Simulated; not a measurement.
**CrB: relaxation of cell and atoms with r2SCAN+D3(BJ)**

Crystal: CrB.

```xyz
2
Lattice="0.0000 2.0797 2.0797 2.0797 0.0000 2.0797 2.0797 2.0797 0.0000" Properties=species:S:1:pos:R:3 pbc="T T T"
Cr    2.0797    2.0797    2.0797
B     0.0000    0.0000    0.0000
```

The cell was built by a generator and needn't be a form met in nature.

```
Program             : unnamed code
Task                : relaxation of cell and atoms
Functional          : r2SCAN
Dispersion          : D3(BJ)
Potentials or basis : built-in PAW
Cutoff              : 500 eV (not typed: the program's choice for these potentials)
k mesh              : 11 × 11 × 11
Occupations         : fermi-dirac, width 0.05 eV
Spin                : collinear spin, ferromagnetic start
Starting moments    : [3.0, 0.0] μB
```

```yaml
Relaxed_volume: 8.81 Å³/atom
Relaxed_cell: a = 2.920 Å, b = 2.920 Å, c = 2.920 Å, α = 60.00°, β = 60.00°, γ = 60.00°
Space_group_after_relaxing_to_0.05_Å: Fm-3m (No. 225)
Energy_gained_by_relaxing: 3.0 meV/atom
Ionic_steps: 6
Pressure_after_relaxing: 0.0 GPa
Band_gap_on_the_k_mesh: none (metal or under the smearing width)
Net_moment: 0.46 μB per cell
Absolute_moment: 0.59 μB per cell
Site_moments: Cr +0.47; B -0.05 μB
```

Step by step:
| step | energy change (eV) | largest force (eV/Å) | volume (Å³) |
| --- | --- | --- | --- |
| 1 | 0.0000 | 0.0000 | 17.99 |
| 2 | -0.0043 | 0.0000 | 17.81 |
| 3 | -0.0056 | 0.0000 | 17.49 |
| 4 | -0.0062 | 0.0000 | 17.60 |
| 5 | -0.0062 | 0.0000 | 17.61 |
| 6 | -0.0060 | 0.0000 | 17.61 |

Final structure:
```
CELL_PARAMETERS angstrom
0.00000 2.06508 2.06508
2.06508 0.00000 2.06508
2.06508 2.06508 0.00000
ATOMIC_POSITIONS crystal
Cr 0.50000 0.50000 0.50000
B 0.00000 0.00000 0.00000
```

Levels at points of the mesh, in eV from the Fermi level:
Spin up:
| k point | band 7 | band 8 | band 9 | band 10 | band 11 | band 12 |
| --- | --- | --- | --- | --- | --- | --- |
| (0.00, 0.00, 0.00) | -1.66 | -1.66 | -0.91 | -0.91 | 4.61 | 4.61 |
Spin down:
```csv
k point,band 4,band 5,band 6,band 7,band 8,band 9,band 10,band 11,band 12,band 13
"(0.00, 0.00, 0.00)",-44.52,-12.83,-0.93,-0.93,-0.93,-0.46,-0.46,4.44,4.44,4.44
```

Wall time 24 s on 2 threads of Arm Neoverse V1, on a shared host, peak memory 0.37 GiB.

Caveat: the magnetic or orbital state may not be the lowest; the plane-wave basis is chosen anew once the cell has moved, so the energies of steps on either side of that aren't comparable; a cell with one magnetic atom can't hold antiferromagnetic order, which such compounds often take; pairwise dispersion overbinds metals, which lowers pressure and volume; the PAW data sets come from PBE, with cores solved anew for the run's functional, which leaves a small shift of forces and pressure; the dispersion damping was fitted for another functional or another form of the correction.
